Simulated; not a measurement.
Computed with DFT PBE, scalar-relativistic, plane waves, PAW. All cells share a 420 eV cutoff and Γ-centred k meshes spaced at most about 0.3 Å⁻¹ (about 0.25 or finer for metals, 2π included). No spin polarisation in the final relaxations.

Temperature and zero-point effects are left out.

Two forms of Al3Cl were relaxed alike.

A.

```cif
data_structure
_symmetry_space_group_name_H-M 'P4/mmm'
_symmetry_Int_Tables_number 123
_cell_length_a 5.0199
_cell_length_b 5.0199
_cell_length_c 2.9552
_cell_angle_alpha 90.000
_cell_angle_beta 90.000
_cell_angle_gamma 90.000
_cell_volume 74.47
loop_
_atom_site_label
_atom_site_type_symbol
_atom_site_symmetry_multiplicity
_atom_site_Wyckoff_symbol
_atom_site_fract_x
_atom_site_fract_y
_atom_site_fract_z
_atom_site_occupancy
Al1 Al 2 e 0.00000 0.50000 0.50000 1
Al2 Al 1 c 0.50000 0.50000 0.00000 1
Cl1 Cl 1 a 0.00000 0.00000 0.00000 1
```

B.

```cif
data_structure
_symmetry_space_group_name_H-M 'Pm-3m'
_symmetry_Int_Tables_number 221
_cell_length_a 4.3401
_cell_length_b 4.3401
_cell_length_c 4.3401
_cell_angle_alpha 90.000
_cell_angle_beta 90.000
_cell_angle_gamma 90.000
_cell_volume 81.75
loop_
_atom_site_label
_atom_site_type_symbol
_atom_site_symmetry_multiplicity
_atom_site_Wyckoff_symbol
_atom_site_fract_x
_atom_site_fract_y
_atom_site_fract_z
_atom_site_occupancy
Al1 Al 3 c 0.50000 0.50000 0.00000 1
Cl1 Cl 1 a 0.00000 0.00000 0.00000 1
```

Problem. Which would you expect to be lower, and how large is the difference?

Solution. A is lower, by 276 meV/atom. A has space group P4/mmm (No. 123), 18.6 Å³/atom and no gap on its mesh; B has space group Pm-3m (No. 221), 20.4 Å³/atom and no gap. Counting Al atoms around Cl (those within 1.25 times the shortest such distance or 1.15 times the sum of covalent radii; a plus sign parts nearer from farther groups; the shortest distance is added where it is long for a bond), A has Cl 8+4 from 2.9 Å and B has Cl 12 from 3.1 Å. The denser one is the lower, and pressure would at first widen the difference. In A, Al on a site of symmetry mmm has 4 Cl at 2.91 Å, 6 Al at 2.91–2.96 Å and 4 Al at 3.55 Å; around Al on a site of symmetry 4/mmm lie 10 Al at 2.91–2.96 Å and 4 Cl at 3.55 Å; Cl is surrounded by 8 Al at 2.91 Å, 2 Cl at 2.96 Å and 4 Al at 3.55 Å. In B, Al is surrounded by 4 Cl at 3.07 Å and 8 Al at 3.07 Å; around Cl lie 12 Al at 3.07 Å. Both come from invented guesses. A third cell relaxed alike, in P-6m2, lies 22 meV/atom below the lower of the two.

Cells relaxed within their symmetry can be saddle points.

The preference for A probably comes mainly from the aluminium framework. Its Al–Al contacts, at 2.91–2.96 Å, are close to those in the elemental metal, whereas B stretches them all to 3.07 Å. A does not have more such contacts on average, so the gain would lie in better overlap of the Al s and p orbitals rather than in a higher count. It evidently outweighs the cost of bringing chlorines to 2.96 Å from one another, well inside the usual non-bonded separation.

Neither form gives chlorine a normal bond to aluminium: even the shortest Al–Cl distances are far longer than those in aluminium trichloride. The missing gap fits the composition, since chlorine can take up only a small share of the aluminium valence electrons and the rest stay in metallic bands. The ordering of A and B therefore says which packing suits the metal better, not that A is the ground state, as the P-6m2 cell lies lower still. Whether any of them would survive separation into aluminium and its trichloride remains open.

Cost: 3 of the runs behind this (PBE cell relaxation; inputs of 4 atoms) needed 12 to 71 s of wall time each, on one thread of Arm Neoverse V2. Launch command: `dft run input.yaml --threads 1 --pin off --max-ram 2560MiB --backend cpu --events-out ev --progress --plain --runs-dir out`. The hosts were shared, so the times are rough. The program was a development build.
